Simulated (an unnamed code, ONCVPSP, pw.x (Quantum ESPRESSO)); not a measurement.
## Equation-of-state test of one ONCV potential (beryllium (Be))

Be (Z = 4), optimised norm-conserving Vanderbilt (ONCV), made with ONCVPSP 4.0.1.1 (patched build) (PBE, scalar-relativistic). Core [He], reference 2s2. Waves: 2s: rc 1.65 bohr, ncon 4, nbas 7, qcut 4 1/bohr, 2 projectors, debl 1.4 Ha; p scattering state at 0.28 Ha: rc 1.40 bohr, ncon 4, nbas 7, qcut 6.6 1/bohr, 2 projectors, debl 3.5 Ha; d scattering state at 0.11 Ha: rc 1.40 bohr, ncon 4, nbas 8, qcut 7.3 1/bohr, 2 projectors, debl 2.5 Ha. Local part: polynomial inside 1.05 bohr (lpopt 5, dvloc0 0 Ha). Core correction: Teter function, parameters optimised by the program.

Atomic tests: cutoffs needed: 6.2 Ha and 9.4 Ha (the cutoffs (Ha) at which the residual kinetic energy of the hardest occupied pseudo-wave falls to 1 and 0.1 mHa per electron) The cutoffs count occupied waves only; projector 2 of the p channel, the hardest unoccupied one, needs 25 Ha at the loose tolerance.; ghost test: no bound ghost flagged; no localised positive-energy state flagged; largest excitation error: +26 meV (all-electron minus pseudo) for 2s0 2p1, out of 4 test configurations.

Crystal test: bcc Be in pw.x 7.5, no spin, 18³ k-points, Fermi–Dirac smearing 0.01 Ry, cutoffs 50/200 Ry. The lattice is a test structure that the element need not adopt, and mesh and smearing are coarse.

pw.x input:

```
&control
  calculation='scf', prefix='x', pseudo_dir='./', outdir='./tmp', tstress=.true., disk_io='low'
/
&system
  ibrav=0, nat=1, ntyp=1, ecutwfc=50, ecutrho=200, nbnd=8,
  occupations='smearing', smearing='fd', degauss=0.01
/
&electrons
  conv_thr=1e-09, mixing_beta=0.4, electron_maxstep=70
/
ATOMIC_SPECIES
Be 1.0 Be.UPF
CELL_PARAMETERS angstrom
  -1.25045317 1.25045317 1.25045317
  1.25045317 -1.25045317 1.25045317
  1.25045317 1.25045317 -1.25045317
ATOMIC_POSITIONS crystal
Be 0.0000 0.0000 0.0000
K_POINTS automatic
18 18 18 0 0 0
```

```bash
pw.x < Be.scf.in > Be.scf.out
```

Question: How does the run end?

Answer: It converges; the pressure is -1.65 GPa against 0.04 GPa from all-electron LAPW.  The log shows:

```
Message from routine setup:
     using ibrav=0 with symmetry is DISCOURAGED, use correct ibrav instead
     lattice parameter (alat)  =       4.0929  a.u.
     unit-cell volume          =      52.7787 (a.u.)^3
     number of electrons       =         2.00
     number of Kohn-Sham states=            8
     kinetic-energy cutoff     =      50.0000  Ry
     charge density cutoff     =     200.0000  Ry
     scf convergence threshold =      1.0E-09
     Exchange-correlation= PBE
     number of k points=   195  Fermi-Dirac smearing, width (Ry)=  0.0100
     iteration #  1     ecut=    50.00 Ry     beta= 0.40
     total energy              =      -2.54281187 Ry
     estimated scf accuracy    <       0.00007488 Ry
     iteration #  2     ecut=    50.00 Ry     beta= 0.40
     total energy              =      -2.54288463 Ry
     estimated scf accuracy    <       0.00002748 Ry
     iteration #  3     ecut=    50.00 Ry     beta= 0.40
     total energy              =      -2.54288652 Ry
     estimated scf accuracy    <       0.00000003 Ry
     iteration #  4     ecut=    50.00 Ry     beta= 0.40
     the Fermi energy is     9.0432 ev
!    total energy              =      -2.54288656 Ry
     estimated scf accuracy    <          3.7E-10 Ry
     smearing contrib. (-TS)   =      -0.00064608 Ry
     The total energy is F=E-TS. E is the sum of the following terms:
     one-electron contribution =       2.06597000 Ry
     hartree contribution      =       0.00121468 Ry
     xc contribution           =      -1.52926276 Ry
     ewald contribution        =      -3.08016240 Ry
     convergence has been achieved in   4 iterations
          total   stress  (Ry/bohr**3)                   (kbar)     P=      -16.49
```

One of the runs behind this, made with ONCVPSP, took 3.2 s of wall time on one thread of Arm Neoverse V2. Command: `oncvpsp.x < Be.dat > Be.out`. The machine was shared with other jobs.
